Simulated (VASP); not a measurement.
# Ti₆Te₁₁: saddle point by the improved dimer method

Ti₆Te₁₁, defect, 17 atoms in the cell. PBE, improved dimer method; PAW potentials Te, Ti_sv (PBE set).

Path: a Te atom hops into a neighbouring Te vacancy; Atoms free in the vibrations (from 0): 1, 5, 6, 11, 15.

## Input

INCAR.step1:
```
PREC = Accurate
ENCUT = 300
EDIFF = 1E-7
ISMEAR = 0
SIGMA = 0.05
LREAL = False
LASPH = True
NELM = 100
ALGO = Normal
LWAVE = False
LCHARG = False
ISYM = 0
KPAR = 4
IBRION = 2
NSW = 100
ISIF = 2
EDIFFG = -0.005
POTIM = 0.5
```

INCAR.step2, as INCAR.step1 but for:
```
- EDIFF = 1E-7
- EDIFFG = -0.005
+ EDIFF = 1E-6
+ EDIFFG = -0.02
```

INCAR.step3, as INCAR.step2 but for:
```
- IBRION = 2
- NSW = 100
- ISIF = 2
- POTIM = 0.5
+ IBRION = 44
+ NSW = 600
```

INCAR.step4, as INCAR.step3 but for:
```
- EDIFF = 1E-6
- IBRION = 44
- NSW = 600
- EDIFFG = -0.02
+ EDIFF = 1E-7
+ IBRION = 5
+ NFREE = 2
+ POTIM = 0.015
+ NSW = 1
```

KPOINTS:
```
k-points
0
Gamma
  2 2 2
```

POSCAR.step1:
```
Ti6Te11
1.0
    7.5540000000      0.0000000000      0.0000000000
   -5.6655000000      9.8129338503      0.0000000000
    0.0000000000      0.0000000000      6.4980000000
Te Ti
11 6
Direct
    0.1666666667      0.5555555556      0.7372000000
    0.1666666667      0.8888888889      0.7372000000
    0.6666666666      0.2222222222      0.7372000000
    0.6666666666      0.5555555556      0.7372000000
    0.6666666666      0.8888888889      0.7372000000
    0.3333333334      0.1111111111      0.2628000000
    0.3333333334      0.4444444444      0.2628000000
    0.3333333334      0.7777777778      0.2628000000
    0.8333333333      0.1111111111      0.2628000000
    0.8333333333      0.4444444444      0.2628000000
    0.8333333333      0.7777777778      0.2628000000
    0.0000000000      0.0000000000      0.0000000000
    0.0000000000      0.3333333333      0.0000000000
    0.0000000000      0.6666666667      0.0000000000
    0.5000000000      0.0000000000      0.0000000000
    0.5000000000      0.3333333333      0.0000000000
    0.5000000000      0.6666666667      0.0000000000
```

POSCAR.step2:
```
Ti6Te11
1.0
    7.5540000000      0.0000000000      0.0000000000
   -5.6655000000      9.8129338503      0.0000000000
    0.0000000000      0.0000000000      6.4980000000
Te Ti
11 6
Direct
    0.1666666667      0.5555555556      0.7372000000
    0.1666666667      0.8888888889      0.7372000000
    0.6666666666      0.2222222222      0.7372000000
    0.6666666666      0.5555555556      0.7372000000
    0.6666666666      0.8888888889      0.7372000000
    0.1666666666      0.2222222222      0.7372000000
    0.3333333334      0.4444444444      0.2628000000
    0.3333333334      0.7777777778      0.2628000000
    0.8333333333      0.1111111111      0.2628000000
    0.8333333333      0.4444444444      0.2628000000
    0.8333333333      0.7777777778      0.2628000000
    0.0000000000      0.0000000000      0.0000000000
    0.0000000000      0.3333333333      0.0000000000
    0.0000000000      0.6666666667      0.0000000000
    0.5000000000      0.0000000000      0.0000000000
    0.5000000000      0.3333333333      0.0000000000
    0.5000000000      0.6666666667      0.0000000000
```

POSCAR.step3:
```
Ti6Te11                                 
1.0
    7.5540000000      0.0000000000      0.0000000000
   -5.6655000000      9.8129338503      0.0000000000
    0.0000000000      0.0000000000      6.4980000000
Te Ti
11 6
Direct
    0.1740921049      0.5451385075      0.7492517418
    0.1692623999      0.8840195172      0.7489803559
    0.6645764864      0.2188752426      0.7566183587
    0.6831314633      0.5566492831      0.7437458032
    0.6668835545      0.8800793054      0.7357173479
    0.2546640479      0.1643296793      0.0150582480
    0.3407786771      0.4415971826      0.2812875604
    0.3420403534      0.7774786583      0.2811541214
    0.8398555505      0.1084939078      0.2775496227
    0.8401878545      0.4449670447      0.2951197228
    0.8326712078      0.7697511684      0.2887672185
    0.9434605406      0.9532063391      0.0164414054
    0.9954904904      0.3400357763      0.0194701011
    0.0137754020      0.6699969763      1.0160621117
    0.5055415702     -0.0131655157      1.0087264407
    0.5699776235      0.3765850203      0.0189391167
    0.4943946411      0.6596990920      1.0160939774

    0.0258655656     -0.0232933967      0.0717275588
    0.0330390447      0.0031600964      0.0758656544
    0.0127667178     -0.0380307250      0.0936607040
    0.0441166849      0.0297846768      0.0348343444
    0.0078155784     -0.0542233235      0.0116255452
   -0.4417671251      0.2434966283     -0.7981319491
    0.0335298716      0.0036182601      0.0759761409
    0.0260163295     -0.0231914661      0.0721142356
    0.0131073089     -0.0380443721      0.0937849072
    0.0080955767     -0.0539941485      0.0119922176
    0.0447502519      0.0291697375      0.0350191324
   -0.0227682155      0.0263060842     -0.0021779196
    0.1058380740     -0.0629483527      0.0448550061
    0.0126106721     -0.0014850901      0.0682580096
    0.1067944464     -0.0645076534      0.0446031518
   -0.0224805448      0.0260541346     -0.0025047536
    0.0126697628     -0.0018710896      0.0684980142
```

POSCAR.step4:
```
Ti6Te11
1.0
    7.5540000000      0.0000000000      0.0000000000
   -5.6655000000      9.8129338503      0.0000000000
    0.0000000000      0.0000000000      6.4980000000
Te Ti
11 6
Selective dynamics
Direct
    0.1737835147      0.5456507455      0.7509155445  F F F
    0.1602315302      0.8829355148      0.7403554889  T T T
    0.6912143898      0.2269694030      0.7590970623  F F F
    0.6796435718      0.5650860788      0.7418819867  F F F
    0.6451538985      0.8734555435      0.7186023325  F F F
    0.2545511656      0.1635363586      0.0164671571  T T T
    0.3494490099      0.4442568031      0.2914898991  T T T
    0.3356705718      0.7808710816      0.2806536929  F F F
    0.8177158296      0.0997090550      0.2729102600  F F F
    0.8644388354      0.4532171215      0.3126308450  F F F
    0.8301639967      0.7617225540      0.2895745425  F F F
    0.9200477101      0.9411881960      0.0070899526  T T T
    0.9980422638      0.3439995636      0.0390448309  F F F
    0.0246836004      0.6729892143      0.0091332285  F F F
    0.5114135220      0.9824907605      0.9925102852  F F F
    0.5894980401      0.3857935757      0.0244214761  T T T
    0.4850825177      0.6538656157      0.0222046696  F F F
```

POSCAR.step5:
```
Ti6Te11
1.0
    7.5540000000      0.0000000000      0.0000000000
   -5.6655000000      9.8129338503      0.0000000000
    0.0000000000      0.0000000000      6.4980000000
Te Ti
11 6
Selective dynamics
Direct
    0.1691668560      0.5546735194      0.7272943832  F F F
    0.1635638975      0.8867444609      0.7297184732  T T T
    0.6679558210      0.2260303987      0.7349032415  F F F
    0.6574304923      0.5489646013      0.7365656098  F F F
    0.6767346716      0.8927819034      0.7376631381  F F F
    0.3307391007      0.1161898730      0.2493546567  T T T
    0.3286934196      0.4388517621      0.2566833367  T T T
    0.3342502688      0.7810550861      0.2612821412  F F F
    0.8464445921      0.1154569424      0.2410839178  F F F
    0.8449016280      0.4550877676      0.2864291944  F F F
    0.8210858198      0.7661481534      0.2738738944  F F F
    0.9713523652      0.9660463899      0.0150340708  T T T
    0.9853715946      0.3492433223      0.0090593254  F F F
    0.0140737222      0.6697404526      0.9939083715  F F F
    0.4893686546      0.0024545377      0.9958365031  F F F
    0.5421925665      0.3505298186      0.0174003678  T T T
    0.4900078629      0.6577787884      0.9967093745  F F F
```

Commands (each step's output is kept before the next begins):
```
cat potpaw_PBE.64/Te/POTCAR potpaw_PBE.64/Ti_sv/POTCAR > POTCAR
cp INCAR.step1 INCAR
cp POSCAR.step1 POSCAR
mpirun -np 8 vasp_std > vasp.out
cp INCAR.step2 INCAR
cp POSCAR.step2 POSCAR
mpirun -np 8 vasp_std > vasp.out
# the block under the positions in POSCAR is the starting axis: the straight line between the two relaxed ends
cp INCAR.step3 INCAR
cp POSCAR.step3 POSCAR
mpirun -np 8 vasp_std > vasp.out
# POSCAR: the saddle point
cp INCAR.step4 INCAR
cp POSCAR.step4 POSCAR
mpirun -np 8 vasp_std > vasp.out
# POSCAR: the relaxed minimum
cp POSCAR.step5 POSCAR
mpirun -np 8 vasp_std > vasp.out
```

## Result

- Barrier (eV): 0.920
- Barrier with zero-point energies (eV): 0.923
- Imaginary frequency (cm⁻¹): 51
- Imaginary modes at the saddle: 1
- Attempt frequency (THz): 2.7
- Force evaluations of the dimer: 89
- Largest force left (eV/Å): 0.0175

Vibrations (cm⁻¹; a negative value is imaginary):

| Mode | Minimum | Saddle |
|---|---|---|
| 1 | 250 | 324 |
| 2 | 236 | 304 |
| 3 | 226 | 264 |
| 4 | 212 | 261 |
| 5 | 207 | 181 |
| 6 | 192 | 170 |
| 7 | 126 | 122 |
| 8 | 124 | 120 |
| 9 | 116 | 118 |
| 10 | 110 | 109 |
| 11 | 106 | 103 |
| 12 | 100 | 95 |
| 13 | 93 | 84 |
| 14 | 86 | 51 |
| 15 | 78 | -51 |

Harmonic rate, classical:

| Temperature (K) | Jumps per second |
|---|---|
| 300 | 0.00095 |
| 600 | 5.1e+04 |
| 900 | 1.9e+07 |

The cell is Te2Ti (18 atoms) with one Te atom missing.

Limits: the cell holds 17 atoms, so the vacancy or interstitial meets its own images and the barrier isn't that of a lone defect; the attempt frequency counts five atoms alone, the hopping one and four around it, while all others are held.

VASP 6.6.1 took 4120 s on 8 cores (AMD EPYC 9R14 (Zen 4)), a shared host.
